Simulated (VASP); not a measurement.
Write the native input for VASP 6.6.1 that does the following.

- Task: single point
- Functional: PBEsol
- Potentials or basis: VASP PAW PBE potentials, release 64 (O, C, H)
- Cutoff: 520 eV
- k mesh: 1 × 1 × 1
- Occupations: fermi-dirac, width 0.02 eV
- Spin: no spin polarisation
- Dipole correction: no
- Further INCAR settings: LREAL = Auto; ALGO = Fast; EDIFF = 1e-06; NBANDS = 86

The structure of H2CO lies in POSCAR:

```
H2CO
1.0
    8.4809260000      0.0000000000      0.0000000000
    0.0000000000      8.4809260000      0.0000000000
    0.0000000000      0.0000000000      8.4809260000
O C H
10 10 20
Direct
    0.9446492046      1.0227067186      0.0632478104
    0.0783287108      0.8265017287      0.6871891112
    0.7903146425      0.5417922524      0.7660720068
    0.3603026368      0.3797698506      0.4913496474
    0.8982627605      0.5376299711      0.2085739222
    0.5849479172      0.6905024286      0.0765010802
   -0.0148332859      0.2982693163      0.5640068077
    0.5801135395     -0.0061903618      0.6102517579
    0.4224302865      0.1335113642      0.9676537680
    0.2904871473      0.0265890777      0.2718688973
    0.8721453294      0.8958337804      0.0753337548
   -0.0369299296      0.7906447952      0.6075987457
    0.6669436804      0.5039426119      0.8300980341
    0.2871384563      0.4195768245      0.3773290794
    0.8730296668      0.4009939481      0.2457632575
    0.4860672054      0.7608249382      0.1495591401
    0.0782815461      0.2749699738      0.6704692389
    0.6419817836      0.1058021259      0.5505177147
    0.2769626807      0.1308347697      0.9681489969
    0.1972661948      0.0279332705      0.3766923565
    0.9008096522      0.8055959927      0.1670336470
    0.7608721029      0.8708011366      0.0089023298
   -0.1400082963      0.7385160536      0.6655759053
   -0.0222735112      0.8208065959      0.4778015986
    0.6493748442      0.3860899152      0.9001847204
    0.5611887193      0.5918339578      0.8323855202
    0.2680957245      0.3373216557      0.2718453150
    0.2429215866      0.5489730720      0.3682852556
    0.8945957081      0.2974439348      0.1746389486
    0.8321379057      0.3778125172      0.3623660907
    0.3681201793      0.7192374984      0.1772801696
    0.5113356725      0.8837950007      0.1709011492
    0.0478721309      0.1910640418      0.7683241193
    0.1962639457      0.3358241777      0.6690189255
    0.5993920947      0.2254824532      0.5813869853
    0.7491281023      0.1012153626      0.4730025943
    0.2073830145      0.2277699393      1.0222114896
    0.2095643801      0.0357272307      0.9233897336
    0.2238198989      0.0562792318      0.5070436884
    0.0758407749     -0.0055418477      0.3570011105
```

The cell was built by a generator and needn't be a form met in nature.

These files were run (other wordings do the same):

INCAR

```
PREC = Accurate
ENCUT = 520
EDIFF = 1E-6
ISMEAR = -1
SIGMA = 0.02
LREAL = Auto
LASPH = True
NELM = 100
ALGO = Fast
ISIF = 2
LWAVE = False
LCHARG = True
GGA = PS
LELF = True
LVHAR = True
NBANDS = 86
```

KPOINTS

```
regular mesh
0
Gamma
  1 1 1
```

Potentials or basis: VASP PAW PBE potentials, release 64 (O, C, H).

Run with:

```console
$ cat potpaw_PBE.64/O/POTCAR potpaw_PBE.64/C/POTCAR potpaw_PBE.64/H/POTCAR > POTCAR
$ mpirun -np 1 vasp_gam > vasp.out
```

Results of the run:

```yaml
Pressure: 0.8 GPa
Largest_force: 2.808 eV/Å
Band_gap_on_the_k_mesh: 2.36 eV, direct
```

Caveat: the standard files for N, O and F lose accuracy on very short bonds; the PAW data sets were made with another functional, which shifts forces and pressure a little.

Run time: 2.2 min on 1 thread of Intel(R) Xeon(R) Platinum 8175M CPU @ 2.50GHz (Skylake/Cascade Lake), on a shared host, peak memory 0.56 GiB.
